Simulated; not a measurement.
An ordered 6-atom cell of Al₃AsN₂ on the zincblende lattice (P3m1): a relaxation of cell and atoms in a PAW code (PBE). The start is a rough guess from atomic radii.

input.yaml:
```yaml
crystal:
  lattice:
    - [3.2285907803, 0.0, 0.0]
    - [-1.6142953902, 2.7960416342, 0.0]
    - [0.0, 0.0, 7.9084]
  atoms:
    - { symbol: "N", position: [0.0, 0.0, 0.0] }
    - { symbol: "N", position: [0.3333333333, 0.6666666667, 0.3333333333] }
    - { symbol: As, position: [0.6666666667, 0.3333333333, 0.6666666667] }
    - { symbol: Al, position: [0.3333333333, 0.6666666667, 0.0833333333] }
    - { symbol: Al, position: [0.6666666667, 0.3333333333, 0.4166666667] }
    - { symbol: Al, position: [0.0, 0.0, 0.75] }
kpoints:
  mp_grid: { grid: [12, 12, 4] }
hamiltonian:
  xc: pbe
scf:
  occupations: { method: fermi_dirac, width: 0.02 }
relax:
  f_tol: 0.005
  cell: {}
output:
  write_density: true
  write_potential: true
  elf: true
  volumetric_format: npy
```

Run as `dft run input.yaml --threads 4 --pin off --max-ram 6451MiB --backend cpu --events-out ev --progress --plain --runs-dir out`.

**Question.** What wall time did it need on 4 threads of Arm Neoverse V2 (shared host), load about 0.3 per core, and how much host memory at the peak?

**Answer.** About 35 s, with a peak of 0.45 GiB.

**Question.** Predict the output.

**Answer.** What the program printed (shortened):
```
Pseudopotential: N, paw, valence charge 5, recommended cutoff 420 eV (normal)
Pseudopotential: As, paw, valence charge 15, recommended cutoff 420 eV (normal)
Pseudopotential: Al, paw, valence charge 3, recommended cutoff 420 eV (normal)
Functional definition: PBE
Crystal: 6 atoms, lattice volume = 71.391 Å³
Basis set: ecut = 420 eV, 1395 PW (Γ)
Bands: 23, of which v1, the nominal top of the filled ones, is band 17 counted from 1 (16 counted from 0)
Symmetry: 6 space group operations
Space group: P3m1 (ITA 156)
k-points: 69 of 576 (time reversal used)
preconditioner: auto → Resta (q_TF=auto, 2.411 Å⁻¹)  ε∞=4.3  [σ=0.020 eV  ℏωp=21.5 eV]
relax step 1: F+E_penalty+E_count = -7235.50700984 eV  max|allowed force component| = 9.780e0 eV/Å  Δτ_max = 0.0000 Å  P = +48.166 GPa  Ω = 71.391 Å³
relax step 2: F+E_penalty+E_count = -7239.39953764 eV  max|allowed force component| = 4.623e0 eV/Å  Δτ_max = 0.1949 Å  P = +18.084 GPa  Ω = 77.841 Å³
relax step 3: F+E_penalty+E_count = -7240.57743697 eV  max|allowed force component| = 1.113e0 eV/Å  Δτ_max = 0.1885 Å  P = +3.004 GPa  Ω = 81.988 Å³
relax step 4: F+E_penalty+E_count = -7240.68967198 eV  max|allowed force component| = 6.111e-1 eV/Å  Δτ_max = 0.0602 Å  P = +0.696 GPa  Ω = 82.725 Å³
relax step 5: F+E_penalty+E_count = -7240.71003547 eV  max|allowed force component| = 2.442e-1 eV/Å  Δτ_max = 0.0229 Å  P = +1.125 GPa  Ω = 82.220 Å³
relax step 6: F+E_penalty+E_count = -7240.71507052 eV  max|allowed force component| = 2.633e-1 eV/Å  Δτ_max = 0.0224 Å  P = +0.335 GPa  Ω = 82.492 Å³
relax step 7: F+E_penalty+E_count = -7240.71798026 eV  max|allowed force component| = 1.022e-1 eV/Å  Δτ_max = 0.0121 Å  P = -0.089 GPa  Ω = 82.878 Å³
relax step 8: F+E_penalty+E_count = -7240.71909756 eV  max|allowed force component| = 2.728e-2 eV/Å  Δτ_max = 0.0046 Å  P = +0.047 GPa  Ω = 82.808 Å³
relax step 9: F+E_penalty+E_count = -7240.71907148 eV  max|allowed force component| = 9.520e-3 eV/Å  Δτ_max = 0.0020 Å  P = -0.032 GPa  Ω = 82.856 Å³
relax step 10: F+E_penalty+E_count = -7240.71911308 eV  max|allowed force component| = 7.741e-4 eV/Å  Δτ_max = 0.0005 Å  P = +0.002 GPa  Ω = 82.835 Å³
relax step 11: F+E_penalty+E_count = -7240.77229578 eV  max|allowed force component| = 1.984e-2 eV/Å  Δτ_max = 0.0000 Å  P = +0.818 GPa  Ω = 82.835 Å³  (SCF on a basis re-selected at this cell)
relax step 12: F+E_penalty+E_count = -7240.77312402 eV  max|allowed force component| = 1.806e-2 eV/Å  Δτ_max = 0.0023 Å  P = -0.049 GPa  Ω = 83.398 Å³
relax step 13: F+E_penalty+E_count = -7240.77320010 eV  max|allowed force component| = 1.418e-3 eV/Å  Δτ_max = 0.0010 Å  P = -0.001 GPa  Ω = 83.365 Å³
relax step 14: F+E_penalty+E_count = -7240.77414397 eV  max|allowed force component| = 1.453e-3 eV/Å  Δτ_max = 0.0000 Å  P = +0.002 GPa  Ω = 83.365 Å³  (SCF on a basis re-selected at this cell)
Free energy (F): -7240.774144 eV
Internal energy: -7240.772536 eV  (E = F + TS)
E sigma→0 (E₀):  -7240.773340 eV
Entropy (-TS):   -0.001608 eV (-0.268 meV/atom)
Fermi energy:    9.774387 eV
--- Forces (eV/Å), atoms counted from 1 ---
  atom   1  N       0.00000      0.00000      0.00115
  atom   2  N       0.00000      0.00000    -0.00004
  atom   3  As      0.00000      0.00000    -0.00010
  atom   4  Al      0.00000      0.00000      0.00094
  atom   5  Al      0.00000      0.00000    -0.00048
  atom   6  Al      0.00000      0.00000    -0.00145
--- Stress (GPa, compression-positive) ---
       -0.004306       0.000000       0.000000
        0.000000      -0.004306       0.000000
        0.000000       0.000000       0.014706
  P = ⅓ Tr σ = 0.0020 GPa (0.020 kbar)
--- Relaxed structure (12 steps of the walk, 12 accepted, 2 SCFs on fresh bases) ---
  F+E_penalty+E_count = -7240.77414397 eV   max|allowed force component| = 1.453e-3 eV/Å
  cell:  # Å, volume = 83.3651 Å³
    - [3.311956, 0.000000, 0.000000]
    - [-1.655978, 2.868238, 0.000000]
    - [0.000000, 0.000000, 8.775758]
  atoms:
    - { symbol: N, position: [0.000000, 0.000000, 0.025333] }
    - { symbol: N, position: [0.333333, 0.666667, 0.307459] }
    - { symbol: As, position: [0.666667, 0.333333, 0.651861] }
    - { symbol: Al, position: [0.333333, 0.666667, 0.087715] }
    - { symbol: Al, position: [0.666667, 0.333333, 0.368080] }
    - { symbol: Al, position: [0.000000, 0.000000, 0.809553] }
```
Iteration counts and the last digits belong to this one run.

Planar averages along the third cell vector, from rho_z.tsv and v_z.tsv (valence density with its augmentation; electrostatic potential energy of an electron, of which only differences have a meaning):

| z (Å) | ρ (e/Å³) | v_es (eV) |
| --- | --- | --- |
| 0.00 | 0.559 | 0.58 |
| 0.44 | 0.592 | -2.18 |
| 0.73 | 0.380 | 1.19 |
| 1.17 | 0.160 | 3.91 |
| 1.46 | 0.135 | 5.99 |
| 1.90 | 0.205 | 8.85 |
| 2.19 | 0.358 | 6.24 |
| 2.63 | 0.622 | -1.99 |
| 3.07 | 0.488 | -0.44 |
| 3.36 | 0.272 | 2.83 |
| 3.80 | 0.127 | 5.07 |
| 4.10 | 0.109 | 8.02 |
| 4.53 | 0.132 | 10.30 |
| 4.83 | 0.192 | 8.99 |
| 5.27 | 0.628 | 5.99 |
| 5.56 | 1.586 | 6.62 |
| 6.00 | 1.259 | 5.33 |
| 6.44 | 0.391 | 2.51 |
| 6.73 | 0.264 | 3.32 |
| 7.17 | 0.152 | 3.64 |
| 7.46 | 0.120 | 3.84 |
| 7.90 | 0.144 | 6.94 |
| 8.19 | 0.207 | 8.69 |
| 8.63 | 0.461 | 3.64 |

The walk took 12 steps, besides SCFs solved again on a fresh basis, and changed the volume by +16.8 %. The last SCF, on a fresh basis, lies 878 meV an atom below the first. Final cell: it is trigonal, P3m1 (No. 156); conventional cell a = 3.312 Å, c = 8.776 Å, 13.89 Å³ an atom. N is surrounded by 4 Al at 1.89–1.99 Å; N is surrounded by 4 Al at 1.93–1.98 Å; As is surrounded by 4 Al at 2.36–2.49 Å; Al is surrounded by 4 N at 1.93–1.99 Å; Al is surrounded by 3 N at 1.98 Å and 1 As at 2.49 Å; Al is surrounded by 1 N at 1.89 Å and 3 As at 2.36 Å.

Computed, not measured; no magnetism was allowed, and whether the structure is a known phase isn't checked.

Where bands overlap, v1 and c1 are numbered by the electron count and aren't everywhere filled or empty.

Where bands overlap the cell is a metal at that level, and these k meshes limit energies, forces and stress.
